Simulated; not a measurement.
Structure search for Sc₂TiN₃

The calculation used DFT PBE, scalar-relativistic, plane waves, PAW. Settings: cutoff 420 eV, Γ-centred meshes spaced at most about 0.3 Å⁻¹, and about 0.25 Å⁻¹ or finer for metals (2π included), Gaussian smearing. No spin polarisation.

The zero of energy is the elements' standard structures at the same level (N₂ as a molecule); no fitted shifts are applied.

All energies are static (0 K, no zero-point motion). Larger cells and other orderings weren't all tried, so the list isn't exhaustive. For metals, differences of a few meV/atom aren't resolved. A magnetic state wasn't ruled out in cells without spin, among them P-3m1, Immm, I4/mmm.

Invented guesses were relaxed alike, and ends that match in structure were merged. ΔE counts from the first row. Coordination counts N atoms around Sc and Ti (those within 1.25 times the shortest such distance or 1.15 times the sum of covalent radii, 1.27 where that leaves under three). The ends were matched against large subsets of the Crystallography Open Database and the Materials Project, so a missing match doesn't prove that a structure is unreported.

```json
{"#": "1", "reached from": "a cell proposed by chemical analogy", "type and space group": "P-3m1 (No. 164)", "atoms": "6", "Å³/atom": "10.7", "coordination": "Sc 6, Ti 6", "ΔE (meV/atom)": "0", "gap on mesh (eV)": "0.00", "in databases": "no match"}
{"#": "2", "reached from": "a cell proposed by chemical analogy", "type and space group": "C2/m (No. 12)", "atoms": "12", "Å³/atom": "10.7", "coordination": "Sc 6, Ti 6", "ΔE (meV/atom)": "1", "gap on mesh (eV)": "0.00", "in databases": "no match"}
{"#": "3", "reached from": "a cell proposed by chemical analogy", "type and space group": "Immm (No. 71)", "atoms": "6", "Å³/atom": "10.7", "coordination": "Sc 6, Ti 6", "ΔE (meV/atom)": "8", "gap on mesh (eV)": "0.00", "in databases": "no match"}
{"#": "4", "reached from": "a cell proposed by chemical analogy", "type and space group": "I4/mmm (No. 139)", "atoms": "6", "Å³/atom": "10.8", "coordination": "Sc 6, Ti 6", "ΔE (meV/atom)": "18", "gap on mesh (eV)": "0.00", "in databases": "no match"}
```

The first two are tied within the noise. The first: Space group P-3m1 (No. 164), trigonal, a = 3.114 Å, c = 7.671 Å. Around Sc lie 6 N at 2.22–2.24 Å, 3 Ti at 3.11 Å and 9 Sc at 3.11–3.17 Å; Ti is surrounded by 6 N at 2.16 Å, 6 Sc at 3.11 Å and 6 Ti at 3.11 Å; N on a site of symmetry 3m is surrounded by 3 Ti at 2.16 Å and 3 Sc at 2.24 Å; N on a site of symmetry -3m has 6 Sc at 2.22 Å. Its energy over the elements is −1.85 eV/atom. It lies below the elements, which doesn't yet make it stable against other compounds or structures. An observed structure of this formula, if there is one, may be missing.

```
Sc Ti N
1.0
     3.11360    0.00000    0.00000
    -1.55680    2.69646    0.00000
     0.00000    0.00000    7.67065
Sc Ti N
2 1 3
Cartesian
  0.0000 1.7976 5.1383
  1.5568 0.8988 2.5324
  0.0000 0.0000 0.0000
  1.5568 0.8988 6.4792
  0.0000 1.7976 1.1915
  0.0000 0.0000 3.8353
```

The second: Space group C2/m (No. 12), monoclinic, a = 5.396 Å, b = 9.344 Å, c = 5.409 Å, β = 109.4°. Sc on a site of symmetry 2/m is surrounded by 6 N at 2.20–2.25 Å, 8 Sc at 3.11–3.12 Å and 4 Ti at 3.12 Å; Sc on a site of symmetry 2 is surrounded by 6 N at 2.20–2.25 Å, 8 Sc at 3.11–3.12 Å and 4 Ti at 3.12 Å; around Ti lie 6 N at 2.15–2.16 Å, 3 Ti at 3.11–3.12 Å and 9 Sc at 3.11–3.12 Å; N on a site of symmetry 1 is surrounded by 2 Ti at 2.16 Å and 4 Sc at 2.20–2.25 Å; 2 more sites not described. Counting N atoms around Sc and Ti, the first and the second both have Sc 6, Ti 6. Cells relaxed within their symmetry can be saddle points.
